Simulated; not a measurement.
TePd:

```
Pd Te
1.0
     4.03477    0.00000    0.00000
    -2.01739    3.49422    0.00000
     0.00000    0.00000    3.93774
Pd Te
1 1
Direct
  0.00000 0.00000 0.00000
  0.66667 0.33333 0.50000
```

Measurements of this composition are mostly on another form, of space group No. 194.

Below is the output of the program for this cell. Logs are shortened: lines on timing, memory, paths and dates and some standing lists are left out, and cuts for length are marked.

```text
Warning: RAYON_NUM_THREADS=2 ignored (pool sized by the plan → 2); use --threads N
Pd: projections on atomic orbitals take those of the free atom [Ar 3d10] 4s2 4p6 4d10, of charge +0.00 (hamiltonian.pseudopotentials.projection_atoms); the dataset's partial waves leave at most 1.0e-5 of an orbital's norm unspanned inside its sphere
Te: projections on atomic orbitals take those of the free atom [Kr] 4d10 5s2 5p4, of charge +0.00 (hamiltonian.pseudopotentials.projection_atoms); the dataset's partial waves leave at most 7.8e-6 of an orbital's norm unspanned inside its sphere
Engine: dft, aarch64-unknown-linux-gnu
Pseudopotentials: kind: paw
Pseudopotential: Pd, paw, valence charge 18, recommended cutoff 420 eV (normal), Pd.paw
Pseudopotential: Te, paw, valence charge 16, recommended cutoff 420 eV (normal), Te.paw
Functional definition: PBEsol
  exchange = pbesol_x
  correlation = pbesol_c
Crystal: 2 atoms, lattice volume = 55.516 Å³
Basis set: ecut = 420 eV, 1093 PW (Γ), exchange–correlation on 54×54×54 points (8 copies of the dense FFT grid, shifted against one another)
Bands: 22, of which v1, the nominal top of the filled ones, is band 17 counted from 1 (16 counted from 0)
Symmetry: 12 space group operations
Space group: P-6m2 (ITA 187), of the structure as read, at distance tolerance 3.8e-5 Å
Magnetic group: BNS 187.209 (UNI 1439), of the structure as read, at distance tolerance 3.8e-5 Å
k-points: 15 of 125 (time reversal used)
Non-local potential: Pd, projectors of the file, l = 0: 2, l = 1: 2, l = 2: 2, l = 3: 1
Non-local potential: Te, projectors of the file, l = 0: 2, l = 1: 2, l = 2: 2, l = 3: 2
PAW form: soft (Blöchl's): semilocal exchange-correlation on the pseudo side does not see the compensation charge
PAW frozen core: Pd, regenerated for the run's functional, and the local potential with it (the file was generated under x = pbe(κ = 0.804, μ = 0.2195149727645171), c = pbe(β = 0.06672455060314922))
PAW frozen core: Te, regenerated for the run's functional, and the local potential with it (the file was generated under x = pbe(κ = 0.804, μ = 0.2195149727645171), c = pbe(β = 0.06672455060314922))
PAW one-centre angular grid: Pd, 590 points (default); XC on 64 Gauss nodes
PAW one-centre angular grid: Te, 590 points (default); XC on 64 Gauss nodes
Initial density: superposition of atomic densities (chi_scale 0.1, normalization cell)
Starting moments: Σ|m| = 0.5 μB on 1 of 2 sites
Initial wavefunctions: pseudopotential atomic-orbital guess
Functional: x = pbesol(κ = 0.804, μ = 0.12345679012345678), c = pbesol(β = 0.046)
[... 30 lines left out ...]
Spin contamination: 0.0000 ħ² per cell (⟨S²⟩ above its minimum at these occupations)
Per-site moments (μB) at R_I (Å): [(-1.8221426040704384e-5, 1.258152559195033), (-2.4393039494381674e-5, 1.258152559195033)]
Free energy (F): -13806.598171 eV
Harris-Foulkes:  -13806.598171 eV  (|F-HF|=3.64e-12)
Internal energy: -13806.593284 eV  (E = F + TS)
E sigma→0 (E₀):  -13806.595728 eV
Entropy (-TS):   -0.004887 eV (-2.443 meV/atom)
Fermi energy:    9.303611 eV
--- Per-component energies (eV) ---
  E_band       = -565.172480
  E_kinetic    = 691.616568
  E_local      = -3775.832674  (includes V_loc(G=0)·N_el)
  E_nonlocal   = -86.078117
  E_hartree    = 1822.660140
  E_xc         = -287.131756
  E_vxc        = -310.090853  (∫ρ·V_xc dr)
  E_hubbard    = 0.893609  (on-site DFT+U / exact-exchange correction)
  E_vhub       = -17.243543  (the Hubbard potential's part of the band-sum identity)
  E_paw        = -8271.574444  (= ΣΔE_a)
  E_vpaw       = -712.864215  (= ΣTr[D̂ρ^β])
  E_aug_tail   = 0.000021  (compensation charges beyond the density's cutoff)
  E_ewald      = -3901.823970
  E_core_change = 0.677339  (= ΣΔE_core)
  E_smearing   = -0.004887  (= −TS)
  E_closure    = -0.000000  (closes the sum)
  Σ components = -13806.598171   (vs F -13806.598171, Δ=0.00e0)
--- Forces (eV/Å), atoms counted from 1 ---
  atom   1  Pd     0.00000000     0.00000000     0.00000000
  atom   2  Te     0.00000000    -0.00000000     0.00000000
  max |Σ_I F_I| component: 1.23e-16 eV/Å
--- Stress (GPa, compression-positive) ---
      -12.480683       0.000000       0.000000
        0.000000     -12.480683       0.000000
        0.000000       0.000000     -17.287484
  P = ⅓ Tr σ = -14.0829 GPa (-140.829 kbar)
--- Band table (eV; the first three rows and the last of 30) ---
  k-point 0 ↑: bands = ["-73.0373", "-38.9057", "-38.8024", "-38.8024", "-27.6675", "-27.6675", "-27.6574", "-27.6549", "-27.6549", "-2.3000", "5.8529", "6.0590", "6.0590", "6.9073", "6.9073", "8.5694", "10.2132", "10.2132", "11.4045", "15.8958", "16.5165", "16.5165"]
  k-point 1 ↑: bands = ["-73.0374", "-38.9067", "-38.8024", "-38.8024", "-27.6676", "-27.6676", "-27.6557", "-27.6552", "-27.6552", "-2.0941", "5.6410", "6.1509", "6.1509", "6.7360", "6.7360", "7.3330", "10.3144", "10.3144", "12.8948", "16.8696", "16.8890", "16.8890"]
  k-point 2 ↑: bands = ["-73.0376", "-38.9082", "-38.8023", "-38.8023", "-27.6679", "-27.6679", "-27.6558", "-27.6558", "-27.6528", "-1.7004", "4.5973", "6.3027", "6.3027", "6.5040", "6.5040", "7.0688", "10.3912", "10.3912", "14.3550", "16.4096", "18.0527", "18.0527"]
  k-point 14 ↓: bands = ["-73.0373", "-38.9079", "-38.8046", "-38.8036", "-27.6665", "-27.6648", "-27.6564", "-27.6559", "-27.6509", "-1.0989", "5.0973", "5.3277", "6.2273", "6.6909", "7.0526", "7.6210", "8.4078", "9.7308", "11.4900", "13.7895", "16.4967", "20.0212"]
Occupation matrices written to <dir>
```

Q: What input gives this log?

A: Single point with PBEsol+U, collinear spin, ferromagnetic start. The files as run (others can give the same):

input.yaml
```yaml
crystal:
  lattice:
    - [4.03477234, 0.0, 0.0]
    - [-2.01738617, 3.49421534, 0.0]
    - [0.0, 0.0, 3.9377379]
  atoms:
    - { symbol: Pd, position: [0.0, 0.0, 0.0], spin: 0.5 }
    - { symbol: Te, position: [0.6666666667, 0.3333333333, 0.5] }
hamiltonian:
  xc: pbesol
  pseudopotentials: { kind: paw }
  hubbard: { sites: [{ species: Pd, l: d, u_eff: 4.0 }] }
magnetization:
  spin_polarized: true
kpoints:
  mp_grid: { grid: [5, 5, 5] }
scf:
  occupations: { method: gaussian, width: 0.05 }
output:
  forces: true
  stress: true
  eigenvalues: true
  write_density: true
  write_potential: true
  elf: true
  volumetric_format: npy
```

Potentials or basis: built-in PAW.
Run with:
```bash
$ dft run input.yaml --threads 2 --pin off --max-ram 5632MiB --backend cpu --events-out ev --progress --plain --runs-dir out
```

Caveat: the magnetic or orbital state may not be the lowest; the PAW data sets come from PBE, with cores solved anew for the run's functional, which leaves a small shift of forces and pressure; the U is typed as a test and isn't derived for this compound; the starting moments weren't kept.

Run time: the PBEsol+U single point behind this (2 atoms in its input) took 4.4 s (wall time) on 2 threads of Arm Neoverse V2, with a peak memory of 0.35 GiB. The host was shared, so the time is rough. The program was a development build.
